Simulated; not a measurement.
**Ionic part of the dielectric constant of AlBiO$_{3}$, mode by mode**

The calculation used DFT PBE, scalar-relativistic, plane waves, PAW. Settings: 420 eV plane-wave cutoff, Γ-centred 6×6×6 mesh, fixed occupations. No spin polarisation. Phonons by linear response, acoustic sum rule imposed.

Space group R-3 (No. 148), trigonal, a = 5.042 Å, c = 22.670 Å. Al is surrounded by 6 O at 1.92 Å; Bi is surrounded by 3 O at 2.10 Å; O has 2 Al at 1.92 Å and 1 Bi at 2.10 Å.

The structure comes from a proposed guess, relaxed at this level; another structure or a mixture of phases may lie lower. Spin–orbit coupling is left out, which matters for heavy elements. No dispersion correction is applied, so modes and constants that involve weak contacts between layers, chains or molecules come out too soft.

The primitive cell has V = 166.38 Å³ and ε∞,yy = 3.896. Each polar mode adds Δε = (4.92064×10⁷/V)·S/ν² along y, with S its oscillator strength in e²/amu, ν in cm⁻¹ and V in Å³.

**Question.** From these modes, find each Δε and ε0,yy.
```json
{"ν (cm⁻¹)": "201.91", "S_yy (e²/amu)": "0.07814"}
{"ν (cm⁻¹)": "348.78", "S_yy (e²/amu)": "0.08465"}
{"ν (cm⁻¹)": "503.40", "S_yy (e²/amu)": "2.646"}
{"ν (cm⁻¹)": "522.65", "S_yy (e²/amu)": "0.2026"}
```

**Answer.**
| ν (cm⁻¹) | Δε |
| --- | --- |
| 201.91 | 0.57 |
| 348.78 | 0.21 |
| 503.40 | 3.09 |
| 522.65 | 0.22 |

The sum is 4.09, so ε0,yy = 7.99; the run's tensor has 7.98.

**Question.** Where do the longitudinal modes lie for a wave vector along y?

**Answer.** At 208.77, 352.32, 521.19, 691.51 cm⁻¹. The Lyddane–Sachs–Teller product Π(ν_LO/ν_TO)² = 2.05 agrees with ε0/ε∞ = 2.05.

Time and hardware: the PBE phonon run behind this took 26 min (wall time) on 3 threads of AMD EPYC 7571, with a peak memory of 3.7 GiB. The command was `dft run input.yaml --threads 3 --pin off --max-ram 7680MiB --backend cpu --events-out ev --progress --plain --runs-dir out`. The host was shared with other jobs. The program was a development build.
